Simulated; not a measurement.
A free-standing honeycomb monolayer of CsH at its r2SCAN geometry, run at 4 levels of theory. The calculation is non-magnetic, and the structure need not be a phase that has been made.

The LDA input:
```yaml
crystal:
  lattice:
    - [5.0878999541, 0.0, 0.0]
    - [-2.5439499771, 4.4062506122, 0.0]
    - [0.0, 0.0, 24.6]
  atoms:
    - { symbol: Cs, position: [0.3333333333, 0.6666666667, 0.3333333333] }
    - { symbol: H, position: [0.6666666667, 0.3333333333, 0.3333333333] }
  periodic: [true, true, false]
kpoints:
  mp_grid: { grid: [6, 6, 1] }
  band_path:
    path:
      - [0.0, 0.0, 0.0]
      - [0.5, 0.0, 0.0]
      - [0.3333333333, 0.3333333333, 0.0]
      - [0.1666666667, 0.1666666667, 0.0]
    npoints: 1
hamiltonian:
  xc: lda
scf:
  occupations: { method: fixed }
  n_extra_bands: 4
output:
  forces: true
  stress: true
  eigenvalues: true
```

Main results, then, where recorded, the levels near the gap in eV from the Fermi energy (columns number the bands from 0), one row a point of the path (Γ, M, K, K–Γ (0.50)):
```
Crystal: 2 atoms, lattice volume = 551.497 Å³
Symmetry: 12 space group operations
Space group: P-6m2 (ITA 187)
```
```
Basis set: ecut = 420 eV, 10841 PW (Γ)
k-points: 7 of 36 (time reversal used)
SCF 1 converged in 6 iterations: F = -5520.410162 eV  dr2 = 3.61e-9
Free energy (F): -5520.410162 eV
Fermi energy:    -3.452261 eV
--- 2D stress c σ (N/m, compression-positive) ---
       -0.410021       0.000000       0.000000
        0.000000      -0.410021       0.000000
        0.000000       0.000000       0.000000
  P = ½ c Tr σ = -0.4100 N/m
```
```tsv
band_0	band_1	band_2	band_3	band_4	band_5	band_6	band_7
-21.589	-8.513	-8.172	-8.172	-0.925	2.679	2.825	3.866
-21.577	-8.482	-8.436	-8.224	-0.137	3.268	3.370	4.181
-21.575	-8.478	-8.381	-8.323	0.000	3.729	3.831	4.030
-21.581	-8.494	-8.329	-8.217	-0.395	2.881	3.153	3.946
```

The LDA gap is indirect, 2.68 eV (K to Γ), below the direct gap of 3.26 eV at Γ–M (0.67 of the way from Γ).

PBE+SOC. Against the first input these blocks differ (the band path and keys that only write files left aside):
```yaml
hamiltonian:
  xc: pbe
scf:
  occupations: { method: fixed }
  n_extra_bands: 8
magnetization:
  noncollinear: true
  spin_orbit: true
```

```
Basis set: ecut = 420 eV, 10841 PW (Γ)
k-points: 7 of 36 (time reversal used)
SCF 1 converged in 8 iterations: F = -5690.914962 eV  dr2 = 1.57e-8
Free energy (F): -5690.914962 eV
Fermi energy:    -3.220345 eV
--- 2D stress c σ (N/m, compression-positive) ---
       -0.063596       0.000000       0.000000
        0.000000      -0.063596       0.000000
        0.000000       0.000000       0.000000
  P = ½ c Tr σ = -0.0636 N/m
```
```tsv
band_0	band_1	band_2	band_3	band_4	band_5	band_6	band_7	band_8	band_9	band_10	band_11	band_12	band_13	band_14	band_15
-21.494	-21.494	-9.445	-9.445	-7.903	-7.903	-7.668	-7.668	-0.902	-0.902	2.512	2.512	2.651	2.651	3.654	3.654
-21.482	-21.482	-9.504	-9.504	-7.986	-7.986	-7.804	-7.804	-0.175	-0.175	3.359	3.359	3.394	3.394	4.114	4.114
-21.480	-21.480	-9.521	-9.497	-7.970	-7.944	-7.902	-7.831	-0.103	0.000	3.831	3.853	3.867	3.941	4.001	4.005
-21.486	-21.486	-9.484	-9.477	-7.948	-7.940	-7.782	-7.759	-0.429	-0.397	2.844	2.852	3.057	3.057	3.942	3.955
```

The PBE+SOC gap is indirect, 2.51 eV (K to Γ), below the direct gap of 3.24 eV at K–Γ (0.50 of the way from K). At this geometry PBE+SOC finds -0.06 N/m, compression counted positive: its own equilibrium area is smaller.

**Question.** In the first input these blocks are replaced (the band path and keys that only write files left aside):
```yaml
hamiltonian:
  xc: hse06
```
What comes out?

**Answer.**
```
Basis set: ecut = 420 eV, 10841 PW (Γ)
k-points: 7 of 36 (time reversal used)
SCF 1 stopped early in 3 iterations: F = -5686.660609 eV  dr2 = 1.79e-4
Exchange kernel: α = 0.2500, screened, ω = 0.2079 Å⁻¹, Wigner–Seitz truncation, v(0) = 1046.8946 eV·Å³, q-mesh 6×6×1
SCF 2 stopped early in 5 iterations: F = -5691.652968 eV  dr2 = 3.04e-7
hybrid outer 1: dexx = +1.450e-3 eV, tail = 3.55e-6 eV
SCF 3 converged in 4 iterations: F = -5691.653040 eV  dr2 = 1.07e-8
hybrid outer 2: dexx = +5.390e-8 eV, tail = 2.34e-8 eV, Δε = 9.23e-4 eV
Free energy (F): -5691.653040 eV
Fermi energy:    -3.864821 eV
--- 2D stress c σ (N/m, compression-positive) ---
       -0.071711       0.000000       0.000000
        0.000000      -0.071711       0.000000
        0.000000       0.000000       0.000000
  P = ½ c Tr σ = -0.0717 N/m
```
```tsv
band_0	band_1	band_2	band_3	band_4	band_5	band_6	band_7
-22.908	-8.928	-8.574	-8.574	-0.877	3.322	3.418	4.361
-22.894	-8.899	-8.857	-8.625	-0.121	4.269	4.309	5.027
-22.892	-8.895	-8.807	-8.720	0.000	4.807	4.818	4.959
-22.899	-8.909	-8.743	-8.619	-0.374	3.710	3.871	4.776
```
HSE06 gives an indirect gap of 3.32 eV, from K to Γ; the least direct gap is 4.08 eV at K–Γ (0.50 of the way from K). The mean stress, -0.1 N/m, is small, and the program warns that its thresholds are loose for a hybrid's stress.

**Question.** Another run on the same cell gave
```
Basis set: ecut = 420 eV, 10841 PW (Γ)
k-points: 7 of 36 (time reversal used)
SCF 1 stopped early in 6 iterations: F = -5690.914995 eV  dr2 = 3.52e-5
SCF 2 stopped early in 5 iterations: F = -5689.947693 eV  dr2 = 1.36e-7
hybrid outer 1: dexx = +1.444e-3 eV, tail = 3.35e-6 eV
SCF 3 converged in 2 iterations: F = -5689.947768 eV  dr2 = 3.81e-8
hybrid outer 2: dexx = +7.340e-8 eV, tail = 8.63e-8 eV, Δε = 1.04e-3 eV
Free energy (F): -5689.947768 eV
Fermi energy:    -3.809334 eV
```
```tsv
band_0	band_1	band_2	band_3	band_4	band_5	band_6	band_7	band_8	band_9	band_10	band_11	band_12	band_13	band_14	band_15
-22.937	-22.937	-9.933	-9.933	-8.332	-8.332	-8.101	-8.101	-0.935	-0.935	3.266	3.266	3.362	3.362	4.305	4.305
-22.924	-22.924	-10.001	-10.001	-8.431	-8.431	-8.242	-8.242	-0.178	-0.178	4.209	4.209	4.253	4.253	4.969	4.969
-22.922	-22.922	-10.026	-9.988	-8.411	-8.374	-8.369	-8.266	-0.114	0.000	4.702	4.746	4.755	4.813	4.902	4.904
-22.929	-22.929	-9.980	-9.968	-8.385	-8.375	-8.227	-8.195	-0.450	-0.413	3.649	3.657	3.814	3.815	4.714	4.725
```
Which level of theory gave it?

**Answer.** It is HSE06+SOC, judged by the exchange loop and the size of the gap (a near hybrid could fit too), with spin-orbit coupling since the bands come doubled, on 6×6×1; the blocks that differ from the first input, but for the band path:
```yaml
hamiltonian:
  xc: hse06
scf:
  occupations: { method: fixed }
  n_extra_bands: 8
magnetization:
  noncollinear: true
  spin_orbit: true
output:
  eigenvalues: true
```
The HSE06+SOC gap is indirect, 3.27 eV (K to Γ), below the direct gap of 4.06 eV at K–Γ (0.50 of the way from K).

Totals of different functionals, or with and without spin-orbit coupling, can't be compared.

Only the levels marked +SOC include spin-orbit coupling.

For some runs the program warns that the potential is rough where the density is thin, which bears on empty states near the vacuum.

Timing: 7 timed runs behind this (inputs of 2 atoms) needed 3 to 53 s of wall time each (median 14 s), on 2 threads of AMD EPYC 7R13 (Zen 3), plus one NVIDIA H100 GPU for 5 of the runs. Among them: LDA single point, 3 s on 2 threads; PBE band structure, 4.7 s on 2 threads; PBE relaxation, 14 s on one NVIDIA H100 GPU, with 2 threads; r2SCAN relaxation, 16 s on one NVIDIA H100 GPU, with 2 threads; HSE06 single point, 35 s on one NVIDIA H100 GPU, with 2 threads. Each time covers all that its run computed. The hosts were shared with other jobs. The program was a development build.
